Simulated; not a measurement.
## Calculated with an electronic-structure code: LaMnO₃, relaxation

Launch command:

```bash
dft run input.yaml --threads 2 --pin off --max-ram 4096MiB --backend cpu --events-out ev --progress --plain --runs-dir out
```

input.yaml:

```yaml
crystal:
  lattice:
    - [4.0588604, 0.0, 0.0]
    - [0.0, 4.0588604, 0.0]
    - [0.0, 0.0, 4.0588604]
  atoms:
    - { symbol: Mn, position: [0.0, 0.0, 0.0], spin: 4.0 }
    - { symbol: O, position: [0.5, 0.0, 0.0] }
    - { symbol: O, position: [0.0, 0.5, 0.0] }
    - { symbol: O, position: [0.0, 0.0, 0.5] }
    - { symbol: La, position: [0.5, 0.5, 0.5] }
kpoints:
  mp_grid: { grid: [6, 6, 6], shift: [0, 0, 0] }
magnetization:
  spin_polarized: true
scf:
  occupations: { method: fermi_dirac }
  lower_state_search: "off"
hamiltonian:
  pseudopotentials: { kind: paw }
  xc: pbe
  hubbard:
    projectors: all-electron-ortho-atomic
    sites: [{ species: Mn, l: d, u_eff: 5.64 }]
basis:
  ecutwfc: 420
  fft_grid_basis: typed
relax:
  max_steps: 60
  cell: { p_target: 0.0 }
  f_tol: 0.03
output:
  forces: true
  stress: true
  eigenvalues: true
  bader: true
  populations: true
  elf: true
  write_potential: true
  volumetric_format: npy
  dos:
    e_range: [-12, 8]
    de: 0.05
    projected: { site_lists: { La: [La], Mn: [Mn], O: [O] } }
  write_density: true
checkpoint:
  read: saved_state
```

Origin of the cell: a known structure type with other elements, at an estimated volume, so it need not be a known compound.

The smearing width isn't typed, so it takes its default of 0.1 eV.

The saved state is a converged single point of the same cell, with its larger moments on Mn1 up.

Steps («new basis» is an SCF on plane waves selected anew at the same cell):

```json
{"step": "1", "ΔF (meV/atom)": "0.0", "max force component (eV/Å)": "0.000", "P (GPa)": "-9.86", "volume (Å³)": "66.87", "SCF iterations": "9", "step was": "accepted"}
{"step": "2", "ΔF (meV/atom)": "-34.2", "max force component (eV/Å)": "0.000", "P (GPa)": "-0.50", "volume (Å³)": "62.35", "SCF iterations": "7", "step was": "accepted"}
{"step": "3", "ΔF (meV/atom)": "-34.4", "max force component (eV/Å)": "0.000", "P (GPa)": "0.07", "volume (Å³)": "62.12", "SCF iterations": "4", "step was": "accepted"}
{"step": "4", "ΔF (meV/atom)": "-34.4", "max force component (eV/Å)": "0.000", "P (GPa)": "0.00", "volume (Å³)": "62.15", "SCF iterations": "4", "step was": "accepted"}
{"step": "5", "ΔF (meV/atom)": "-32.1", "max force component (eV/Å)": "0.000", "P (GPa)": "-0.33", "volume (Å³)": "62.15", "SCF iterations": "8", "step was": "new basis"}
{"step": "6", "ΔF (meV/atom)": "-32.2", "max force component (eV/Å)": "0.000", "P (GPa)": "0.00", "volume (Å³)": "62.02", "SCF iterations": "4", "step was": "accepted"}
{"step": "7", "ΔF (meV/atom)": "-32.1", "max force component (eV/Å)": "0.000", "P (GPa)": "-0.01", "volume (Å³)": "62.02", "SCF iterations": "6", "step was": "new basis"}
```

Step 1, with forces in eV/Å:

```xyz
5
Lattice="4.059 0.000 0.000 0.000 4.059 0.000 0.000 0.000 4.059" Properties=species:S:1:pos:R:3:forces:R:3 pbc="T T T" step=1
Mn    0.000    0.000    0.000    0.000    0.000    0.000
O     2.029    0.000    0.000    0.000    0.000    0.000
O     0.000    2.029    0.000    0.000    0.000    0.000
O     0.000    0.000    2.029    0.000    0.000    0.000
La    2.029    2.029    2.029    0.000    0.000    0.000
```

Step 2, with forces in eV/Å:

```xyz
5
Lattice="3.965 0.000 0.000 0.000 3.965 0.000 0.000 0.000 3.965" Properties=species:S:1:pos:R:3:forces:R:3 pbc="T T T" step=2
Mn    0.000    0.000    0.000    0.000    0.000    0.000
O     1.983    0.000    0.000    0.000    0.000    0.000
O     0.000    1.983    0.000    0.000    0.000    0.000
O     0.000    0.000    1.983    0.000    0.000    0.000
La    1.983    1.983    1.983    0.000    0.000    0.000
```

Step 5, with forces in eV/Å:

```xyz
5
Lattice="3.961 0.000 0.000 0.000 3.961 0.000 0.000 0.000 3.961" Properties=species:S:1:pos:R:3:forces:R:3 pbc="T T T" step=5
Mn    0.000    0.000    0.000    0.000    0.000    0.000
O     1.981    0.000    0.000    0.000    0.000    0.000
O     0.000    1.981    0.000    0.000    0.000    0.000
O     0.000    0.000    1.981    0.000    0.000    0.000
La    1.981    1.981    1.981    0.000    0.000    0.000
```

Step 7, with forces in eV/Å:

```xyz
5
Lattice="3.958 0.000 0.000 0.000 3.958 0.000 0.000 0.000 3.958" Properties=species:S:1:pos:R:3:forces:R:3 pbc="T T T" step=7
Mn    0.000    0.000    0.000    0.000    0.000    0.000
O     1.979    0.000    0.000    0.000    0.000    0.000
O     0.000    1.979    0.000    0.000    0.000    0.000
O     0.000    0.000    1.979    0.000    0.000    0.000
La    1.979    1.979    1.979    0.000    0.000    0.000
```

```
Free energy lowered by                                  : 32.1 meV/atom
Volume change                                           : -7.25 %
Final pressure                                          : -0.01 GPa
Relaxation steps listed                                 : 7
Site moments at the end (small spheres, which read low) : Mn1 +3.6 μB
Total moment                                            : 4.00 μB
```

Caveats: no spin-orbit coupling, though heavy elements are present; the magnetic state was chosen at the start cell and may not be the lowest after relaxing; the relaxation held the start's symmetry, so the end may be a saddle point.

It ran for 30 s of wall time on 2 CPU thread(s) of a shared host, from a saved density.
